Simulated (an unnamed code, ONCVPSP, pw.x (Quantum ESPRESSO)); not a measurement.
**From atom to crystal: ONCV potential for zirconium (Zr)**

```
Element                 : zirconium (Zr)
Generator               : ONCVPSP 4.0.1.1 (patched build)
Type                    : optimised norm-conserving Vanderbilt (ONCV)
Functional              : LDA (Perdew-Wang 92)
Relativity              : scalar-relativistic
Frozen core             : [Ar] 3d10
Valence charge          : 12
Reference configuration : 4s2 4p6 4d2 5s2
Partial waves           : 4s+5s: rc 2.15 bohr, ncon 5, nbas 9, qcut 4.5 1/bohr, 2 projectors; 4p: rc 2.00 bohr, ncon 3, nbas 7, qcut 7.6 1/bohr, 2 projectors, debl 3.5 Ha; 4d: rc 2.60 bohr, ncon 4, nbas 9, qcut 6.4 1/bohr, 2 projectors, debl 2.4 Ha
Local potential         : polynomial inside 1.85 bohr (lpopt 2, dvloc0 2 Ha)
Core correction         : Teter function, fcfact 3.75, rcfact 1.25
```

Atomic tests: cutoffs needed: 12 Ha and 36 Ha (the cutoffs (Ha) at which the residual kinetic energy of the hardest occupied pseudo-wave falls to 1 and 0.1 mHa per electron); ghost test: no bound ghost flagged; no localised positive-energy state flagged; largest excitation error: -9.7 meV (all-electron minus pseudo) for 4s2 4p6 4d2 5s0, out of 4 test configurations.

Crystal test: bcc Zr in pw.x 7.5, no spin, 13³ k-points, Fermi–Dirac smearing 0.01 Ry, cutoffs 85/340 Ry. The reference is all-electron LAPW (unnamed code) with the same functional, mesh and smearing; V0 and B0 come from Birch–Murnaghan fits to the pressures at five volumes. Errors are pseudo minus all-electron; Δ is the rms difference of the E(V) curves that follow from these fits, minima aligned, over ±6 % about the mean V0. Mesh and smearing are coarse, so the numbers serve the comparison and aren't converged zero-temperature values; the lattice is a test structure that the element need not adopt.

```
V (Å³/atom)  P all-electron (GPa)  P pseudo (GPa)
     20.279                  4.95            5.57
     20.812                  2.12            2.66
     21.346                 -0.43            0.05
     21.880                 -2.72           -2.30
     22.413                 -4.78           -4.40
```

All-electron: a0 = 3.490 Å (V0 = 21.25 Å³/atom), B0 = 97.9 GPa.

Pseudopotential: mean pressure error (GPa): +0.49; a0 (Å): 3.496; a0 error (%): +0.16; B0 error (%): +0.9; Δ (meV/atom): 2.3.

Problem. At the middle volume, how do free energy and pressure move when the wave cutoff is lowered (ecutrho kept at four times it)?

Solution.

```csv
cutoff (Ry),shift of F (meV/atom),shift of P (GPa)
38,+17.9,-0.35
51,+6.2,+0.01
68,+3.0,+0.09
```

The run at the middle volume (84 k-points, 6 iterations) took about 23 s on one core of a shared host (Neoverse-V1, 64 threads, 503 GiB, load 20).
